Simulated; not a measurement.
**Two states of EuPd2**

```
CELL_PARAMETERS angstrom
0.01124 4.14637 -0.00320
4.11933 0.01124 -0.01333
2.08081 2.08253 -4.83336
ATOMIC_POSITIONS crystal
Eu 0.71612 0.25429 0.51601
Pd 0.25440 0.71276 0.46731
Pd 0.03044 0.99213 0.97200
```

Single point with r2SCAN. Cutoff 500 eV, PAW datasets, 5×5×4 (shifted by 0.5, 0, 0 steps) k mesh, fermi-dirac filling (width 0.1 eV).

State A: Eu1 up (collinear spin). State B: no moments (no spin polarisation).

Question: Which state is lower, and how do they differ?

Answer: State A is lower by 2385.1 meV an atom at zero smearing; in free energy at this smearing B lies +2387.5 meV an atom from A.

```csv
state,free energy (meV/atom),largest moment in a small sphere (μB),net moment (μB/cell),gap on mesh (eV),pressure (GPa),largest force (eV/Å)
A,0.0,6.62,6.89,metal,-5.7,0.88
B,2387.5,0.00,0.00,metal,-7.9,0.71
```

Origin: a cell with a point defect, so it need not be a known compound. Caveats: the k mesh is coarse if the cell is a metal; f shells without a U or exact exchange are poorly placed; open f shell without moments.

Of two timed runs behind this (inputs of 3 atoms), the shorter took 3.9 min of wall time and the longer 21 min, on one thread (processor not recorded). The program was a development build.
